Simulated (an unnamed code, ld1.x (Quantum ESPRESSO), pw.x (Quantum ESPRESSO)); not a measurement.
# What a changed setting does to a pw.x run (sc C)

Potential: norm-conserving Troullier–Martins (Kleinman–Bylander form), ld1.x (Quantum ESPRESSO) 7.5, LDA (PW92); core [He], reference 2s2 2p2; waves: 2s (bound): rc 1.30 bohr; 2p (bound): rc 1.75 bohr; 3d channel at 0.05 Ry: rc 1.30 bohr; local part: the d channel; core correction: none.

The reference run (k-mesh 18³, cutoffs 100/400 Ry, Fermi–Dirac 0.01 Ry, mixing_beta 0.4, conv_thr 1e-9, no spin) gives 8.47 GPa at 5.202 Å³/atom, where all-electron LAPW gives 11.87 GPa. This run, with its own iteration cap, changes conv_thr to 1.0, a wrong or extreme entry chosen on purpose.

```
&control
  calculation='scf', prefix='x', pseudo_dir='./', outdir='./tmp', tstress=.true., disk_io='none'
/
&system
  ibrav=0, nat=1, ntyp=1, ecutwfc=100, ecutrho=400, nbnd=9,
  occupations='smearing', smearing='fd', degauss=0.01
/
&electrons
  conv_thr=1, mixing_beta=0.4, electron_maxstep=70
/
ATOMIC_SPECIES
C 1.0 C.UPF
CELL_PARAMETERS angstrom
  1.73270029 0.00000000 0.00000000
  0.00000000 1.73270029 0.00000000
  0.00000000 0.00000000 1.73270029
ATOMIC_POSITIONS crystal
C 0.0000 0.0000 0.0000
K_POINTS automatic
18 18 18 0 0 0
```

```bash
pw.x < C.scf.in > C.scf.out
```

**Question.** How does the run end?

**Answer.** It converges in 1 iterations; the free energy moves by +8.3 meV/atom and the pressure by +17.21 GPa. The result is not a property of the crystal.

```
Message from routine setup:
     using ibrav=0 with symmetry is DISCOURAGED, use correct ibrav instead
     lattice parameter (alat)  =       3.2743  a.u.
     unit-cell volume          =      35.1048 (a.u.)^3
     number of electrons       =         4.00
     number of Kohn-Sham states=            9
     kinetic-energy cutoff     =     100.0000  Ry
     charge density cutoff     =     400.0000  Ry
     scf convergence threshold =      1.0E+00
     Exchange-correlation= PW
     number of k points=   220  Fermi-Dirac smearing, width (Ry)=  0.0100
     iteration #  1     ecut=   100.00 Ry     beta= 0.40
     the Fermi energy is    15.5936 ev
!    total energy              =     -11.22651286 Ry
     estimated scf accuracy    <       0.00976733 Ry
     smearing contrib. (-TS)   =      -0.00146801 Ry
     The total energy is F=E-TS. E is the sum of the following terms:
     one-electron contribution =       5.72132280 Ry
     hartree contribution      =       0.39742896 Ry
     xc contribution           =      -3.47935000 Ry
     ewald contribution        =     -13.86444661 Ry
     convergence has been achieved in   1 iterations
          total   stress  (Ry/bohr**3)                   (kbar)     P=      256.84
     Message from routine punch:
     Nothing written, as per user request (disk_io='none')
```

The run took about 4.8 s on one core of a shared host (Neoverse-V1, 32 threads, 247 GiB, load 17).
